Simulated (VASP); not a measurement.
# WC: single point with HSE06

Crystal: WC.

```
CELL_PARAMETERS angstrom
0.00000 2.23071 2.23071
2.23071 0.00000 2.23071
2.23071 2.23071 0.00000
ATOMIC_POSITIONS crystal
W 0.00000 0.00000 0.00000
C 0.50000 0.50000 0.50000
```

The cell was built by a generator and needn't be a form met in nature.

* Program: VASP 6.6.1
* Task: single point
* Functional: HSE06
* Potentials or basis: VASP PAW PBE potentials, release 64 (W_sv, C)
* Cutoff: 520 eV
* k mesh: 4 × 4 × 4
* Occupations: fermi-dirac, width 0.1 eV
* Spin: collinear spin, typed start
* Starting moments: [1.0, 0.0] μB
* Dipole correction: no
* Exchange at q = 0: truncated
* Grid for exact exchange (PRECFOCK): Normal
* Screening parameter: 0.2079 1/A
* Further INCAR settings: ALGO = Normal; EDIFF = 1e-06; NBANDS = 20

```yaml
Pressure: -28.5 GPa
Band_gap_on_the_k_mesh: none (metal or under the smearing width)
Net_moment: 0.00 μB per cell
Valence_electrons_inside_the_program's_atomic_spheres: W 11.91; C 2.38
```

Levels at points of the mesh, in eV from the Fermi level:
Spin up:
| k point | band 5 | band 6 | band 7 | band 8 | band 9 | band 10 | band 11 | band 12 | band 13 | band 14 |
| --- | --- | --- | --- | --- | --- | --- | --- | --- | --- | --- |
| (0.00, 0.00, 0.00) | -17.01 | -2.69 | -2.69 | -2.69 | -0.92 | -0.92 | -0.92 | -0.61 | -0.61 | 7.09 |
| (0.50, 0.00, 0.00) | -12.41 | -10.29 | -6.83 | -6.83 | 1.53 | 1.53 | 3.01 | 5.61 | 9.64 | 9.64 |
| (0.50, 0.50, 0.00) | -14.67 | -6.06 | -5.79 | -2.64 | -2.64 | 1.44 | 2.89 | 2.89 | 6.02 | 7.79 |
Spin down:
```tsv
k point	band 7	band 8	band 9	band 10	band 11	band 12
(0.00, 0.00, 0.00)	-2.69	-2.69	-0.92	-0.92	-0.92	-0.61
(0.50, 0.00, 0.00)	-6.83	-6.83	1.53	1.53	3.01	5.61
(0.50, 0.50, 0.00)	-5.79	-2.64	-2.64	1.44	2.89	2.89
```

It took 4.6 min on 1 thread of Intel(R) Xeon(R) 6975P-C (Granite Rapids) (shared host), peak memory 0.26 GiB.

Caveat: the k mesh is coarse (spacing up to 0.61 Å⁻¹), so the values aren't converged, least of all with exact exchange; the pressure on the cell as given is tens of GPa; the PAW data sets were made with another functional, which shifts forces and pressure a little. The run has no spin-orbit coupling, so splittings on W are missing.
